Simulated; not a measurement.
These are results of DFT PBE, scalar-relativistic, plane waves, PAW, not measurements. Each cell gets a short relaxation within its symmetry: 420 eV, a coarse mesh through Γ, smearing of 0.2 eV, at most 16 steps to 0.08 eV/Å and 0.8 GPa. No spin polarisation. Energies are free energies per atom, good to about 0.1 eV/atom between metallic cells, end volumes are rough, and groups of ends are read at 0.1 Å.

Two unrelaxed guesses for Ti3Te3Mo2:

A.

```xyz
8
Lattice="5.2396 0.0000 0.0000 0.0000 5.2396 0.0000 0.0000 0.0000 7.1069" Properties=species:S:1:pos:R:3 pbc="T T T"
Ti    2.6198    2.6198    0.0000
Ti    2.6198    2.6198    4.6972
Ti    2.6198    2.6198    2.4097
Te    0.0000    2.6198    3.5534
Te    2.6198    0.0000    3.5534
Te    0.0000    0.0000    0.0000
Mo    0.0000    0.0000    2.5181
Mo    0.0000    0.0000    4.5887
```

B.

```xyz
8
Lattice="4.4913 0.0000 0.0000 0.0000 4.5129 0.0000 0.0000 0.0000 8.8339" Properties=species:S:1:pos:R:3 pbc="T T T"
Ti    2.2457    0.0000    4.4170
Ti    0.0000    2.2565    0.0000
Ti    0.0000    2.2565    4.4170
Te    2.2457    2.2565    6.6127
Te    2.2457    2.2565    2.2212
Te    2.2457    0.0000    0.0000
Mo    0.0000    0.0000    6.6308
Mo    0.0000    0.0000    2.2031
```

Question: Which is lower as given, and which after relaxing?

Answer: As given, B is lower by 0.53 eV/atom. Relaxed, B is lower by 0.61 eV/atom, so the order holds. A goes from P4/mmm at 24.4 Å³/atom to P4/mmm at 22.9 Å³/atom and gains 0.37 eV/atom. B goes from Pmmm at 22.4 Å³/atom to Pmmm at 18.5 Å³/atom and gains 0.45 eV/atom. The closest pair in A goes from Mo–Mo at 2.07 Å to Ti–Ti at 2.50 Å. The closest pair in B goes from Ti–Te at 3.14 Å to Ti–Te at 2.76 Å. At the end: counting Te atoms around Mo and Ti (those within 1.25 times the shortest such distance or 1.15 times the sum of covalent radii, 1.27 where that leaves under three; a slash parts the counts of unlike sites), A has Ti 4, Mo 5 and B has Ti 4/8, Mo 6.

These runs have no spin–orbit coupling, which can matter for Te.

Timing: of two of the runs behind this (PBE cell relaxation; inputs of 8 atoms), the shorter took 49 s of wall time and the longer 2.1 min, on one thread of Intel Xeon Platinum 8259CL (Skylake/Cascade Lake). Launch command: `dft run input.yaml --threads 1 --pin off --max-ram 2560MiB --backend cpu --events-out ev --progress --plain --runs-dir out`. The hosts were shared with other jobs. The program was a development build.
